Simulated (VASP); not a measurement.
Runs of VASP 6.6.1 on Ni5C2. The cell holds a slab with vacuum, 7 atoms: a = 2.492 Å, b = 2.492 Å, c = 23.256 Å, α = 90.00°, β = 90.00°, γ = 120.00°. The cell was built by a generator and needn't be a form met in nature.

| level | gap on the mesh (eV) | moment (μB) | largest force (eV/Å) |
| --- | --- | --- | --- |
| optB88-vdW | none | 2.86 | 0.23 |
| optB86b-vdW | none | (a) | (b) |
| rev-vdW-DF2 | none | 2.99 | 0.31 |
| vdW-DF | none | 2.94 | 0.23 |
| vdW-DF2 | none | 2.71 | 0.46 |

Alike in all rows: task single point; potentials or basis VASP PAW PBE potentials, release 64 (Ni, C); spin collinear, ferromagnetic start; cell as given; k mesh 12 × 12 × 1; cutoff (eV) 520; smearing fermi-dirac 0.05 eV.

Estimate the missing entries.

(a) 3.02; (b) 0.32.

Caveats: the PAW data sets were made with another functional, which shifts forces and pressure a little.

A gap of «none» marks a metal or a gap under the smearing width.

Run times: 5 timed runs behind this (inputs of 7 atoms) took 13 to 26 min of wall time each (median 15 min), on one MPI rank of Intel Xeon Platinum 8488C (Sapphire Rapids). The hosts were shared with other jobs, which can slow a run.
